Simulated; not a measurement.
The calculation used DFT PBE, scalar-relativistic, plane waves, PAW. Settings: cutoff 420 eV, Γ-centred meshes spaced at most about 0.3 Å⁻¹, and about 0.25 Å⁻¹ or finer for metals (2π included), Gaussian smearing. No spin polarisation.

These are static total energies at zero pressure.

Compare these two cells of Al₂RuCN₂, each relaxed at this level.

1.

```yaml
crystal:
  lattice:
    - [3.30426, 0.00000, 0.00000]
    - [0.00000, 3.30426, 0.00000]
    - [0.00000, 0.00000, 5.50617]
  atoms:
    - { symbol: Al, position: [0.50000, 0.50000, 0.74636] }
    - { symbol: Al, position: [0.50000, 0.50000, 0.25364] }
    - { symbol: Ru, position: [0.00000, 0.00000, 0.00000] }
    - { symbol: C, position: [0.00000, 0.00000, 0.50000] }
    - { symbol: N, position: [0.00000, 0.50000, 0.50000] }
    - { symbol: N, position: [0.50000, 0.00000, 0.50000] }
```

2.

```yaml
crystal:
  lattice:
    - [4.09483, 0.00000, 0.00000]
    - [0.00000, 4.09483, 0.00000]
    - [0.00000, 0.00000, 3.97511]
  atoms:
    - { symbol: Al, position: [0.00000, 0.50000, 0.00000] }
    - { symbol: Al, position: [0.50000, 0.00000, 0.00000] }
    - { symbol: Ru, position: [0.00000, 0.00000, 0.50000] }
    - { symbol: C, position: [0.00000, 0.00000, 0.00000] }
    - { symbol: N, position: [0.50000, 0.50000, 0.17493] }
    - { symbol: N, position: [0.50000, 0.50000, 0.82507] }
```

Question: Which form is favoured at zero pressure, and by what margin per atom?

Answer: Cell 2 is lower, by 0.40 eV/atom. Cell 1 has space group P4/mmm (No. 123), 10.0 Å³/atom and no gap on its mesh; cell 2 has space group P4/mmm (No. 123), 11.1 Å³/atom and no gap. Counting C or N atoms around Al and Ru (for each partner element, those within 1.25 times its shortest distance or 1.15 times the sum of covalent radii, where it is the nearest in units of that sum or under 1.3; the shortest distance is added where it exceeds 1.18 times the sum of covalent radii), cell 1 has Al 4, Ru 2 from 2.8 Å and cell 2 has Al 6, Ru 2. Cell 2 holds N–N pairs (shortest 1.39 Å); in cell 1 the shortest N–N distance is 2.34 Å. The lower one is the more open, so pressure narrows the difference. Even the lower one lies +0.62 eV/atom against the reference forms of the elements (uncorrected), so neither is stable at this level. Both come from invented guesses. The lowest form computed isn't among them: it has space group P-4m2 (No. 115), 11.8 Å³/atom and lies 0.82 eV/atom below the best shown.

Cells relaxed within their symmetry can be saddle points. Some structure types and database cells were kept out of the candidates from the start, so a known form may be missing.
